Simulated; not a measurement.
Method: DFT PBE, scalar-relativistic, plane waves, PAW. All cells share a 420 eV cutoff and Γ-centred k meshes spaced at most about 0.3 Å⁻¹ (about 0.25 or finer for metals, 2π included). No spin polarisation.

Temperature and zero-point effects are left out.

Two forms of BiSbS4 were relaxed alike.

A.

```yaml
crystal:
  lattice:
    - [6.72181, 0.00000, 0.00000]
    - [0.00000, 3.81626, 0.00000]
    - [-0.24940, 0.00000, 6.81100]
  atoms:
    - { symbol: Sb, position: [0.00000, 0.50000, 0.50000] }
    - { symbol: Bi, position: [0.00000, 0.00000, 0.00000] }
    - { symbol: S, position: [0.77699, 0.00000, 0.63611] }
    - { symbol: S, position: [0.22301, 0.00000, 0.36389] }
    - { symbol: S, position: [0.22733, 0.50000, 0.79983] }
    - { symbol: S, position: [0.77267, 0.50000, 0.20017] }
```

B.

```yaml
crystal:
  lattice:
    - [-3.26403, 3.26403, 4.90439]
    - [3.26403, -3.26403, 4.90439]
    - [3.26403, 3.26403, -4.90439]
  atoms:
    - { symbol: Sb, position: [0.00000, 0.00000, 0.00000] }
    - { symbol: Bi, position: [0.25000, 0.75000, 0.50000] }
    - { symbol: S, position: [0.07299, 0.10427, 0.43399] }
    - { symbol: S, position: [0.67028, 0.63900, 0.56601] }
    - { symbol: S, position: [0.36100, 0.92701, 0.03128] }
    - { symbol: S, position: [0.89573, 0.32972, 0.96872] }
```

Question: Which is lower in energy, and by how much?

Answer: A is lower, by 80 meV/atom. A has Sb and Bi ordered on cadmium iodide sites, space group P2/m (No. 10), 29.1 Å³/atom and no gap on its mesh; B has space group I-4 (No. 82), 34.8 Å³/atom and a gap of 1.46 eV. Counting S atoms around Bi and Sb (those within 1.25 times the shortest such distance or 1.15 times the sum of covalent radii, 1.27 where that leaves under three), A has Bi 6, Sb 6 and B has Bi 4, Sb 4. Both come from invented guesses.

Weakly bound directions are ill-defined at this level, which has no dispersion term (P2/m), and this can change margins and order among such cells. Spin–orbit coupling, which can matter for Bi and Sb, is left out. Kohn–Sham gaps at this level usually fall short of measured ones. The missing spin–orbit coupling can work the other way here. The zero gap of P2/m may come from the functional, which often closes small gaps. Cells relaxed within their symmetry can be saddle points.
